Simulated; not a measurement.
LiF with Ag replacing Li: Gradients around a point defect

Defect: Ag replacing Li, neutral cell, 54 atoms; a supercell of LiF (rock salt type, Fm-3m) built from a COD entry, with the ions relaxed around the defect (PBE).

Space group Fm-3m (No. 225); a = 12.0840 Å.

| site | Wyckoff | site symmetry | x | y | z |
| --- | --- | --- | --- | --- | --- |
| Ag | 4a | m-3m | 0.0000 | 0.0000 | 0.0000 |
| Li2 | 48h | m.m2 | 0.1696 | 0.1696 | 0.0000 |
| Li5 | 32f | .3m | 0.3338 | 0.1662 | 0.1662 |
| Li15 | 24e | 4m.m | 0.5000 | 0.5000 | 0.3376 |
| F28 | 32f | .3m | 0.1664 | 0.1664 | 0.1664 |
| F30 | 24e | 4m.m | 0.5000 | 0.5000 | 0.1871 |
| F32 | 48i | m.m2 | 0.5000 | 0.3333 | 0.3333 |
| F41 | 4b | m-3m | 0.5000 | 0.5000 | 0.5000 |

One atom of each set is listed; the run and its k-mesh use a cell of 54 atoms with edges of 8.54, 8.54, 8.54 Å.

All values are calculated (DFT, r2SCAN, plane waves and PAW, scalar-relativistic, 500 eV cutoff, Γ-centred 3×3×3 k-points, Fermi–Dirac smearing 0.01 eV), not measured.

Conventions: |V_zz| ≥ |V_yy| ≥ |V_xx|, η = (V_xx − V_yy)/V_zz, C_Q = eQV_zz/h.

Moments used: Q(7Li) = -40.10 mb. A dash for C_Q marks nuclei without such a moment.

Problem. What gradients do the nuclei at and around the defect feel?

Solution. The run is not spin-polarised.

| site | atoms alike | distance (Å) | to the next image (Å) | V_zz (10²¹ V/m²) | η | C_Q (MHz) |
| --- | --- | --- | --- | --- | --- | --- |
| Ag | 1 | 0.00 | 8.54 | 0.00 | – | – |
| F30 | 6 | 2.26 | 7.13 | 1.30 | 0.00 | – |
| Li2 | 12 | 2.90 | 5.65 | 0.066 | 0.77 | -0.064 |
| F28 | 8 | 3.48 | 6.05 | 0.26 | 0.00 | – |
| Li15 | 6 | 4.08 | 6.35 | -0.057 | 0.00 | 0.055 |
| F32 | 12 | 4.50 | 4.50 | -1.27 | 0.32 | – |
| Li5 | 8 | 4.93 | 4.93 | <0.005 | – | ≈0 |
| F41 | 1 | 6.04 | 6.04 | 0.00 | – | – |

In the pure host every site is cubic and has no gradient, so all of these come from the defect and its images.

The impurity has 6 F at 2.26 Å.

The defect repeats with the cell of 54 atoms, so it feels its images. F32, Li5 and F41 lie about as near to a second image as to the first, so V_zz and η there (zeros too) aren't those beside a lone defect. The relaxation keeps the site symmetry m-3m of the start, so the impurity can't leave its site; a start off the site could end lower. Without spin–orbit coupling (the program notes it for Ag) the gradients can shift by some per cent, and by up to a factor of two, as the program warns. With these PAW files V_zz is typically within 2 to 3 % of all-electron values, but misses above 10 % occur on Li.

Time and hardware: the run behind this (54 atoms in its input) took 1.8 min on one thread of Arm Neoverse V1, with a peak memory of 2 GiB. Command: `dft run input.yaml --threads 1 --pin off --max-ram 3072MiB --backend cpu --events-out ev --progress --plain --runs-dir out`. The machine was shared with other jobs. The program was a development build.
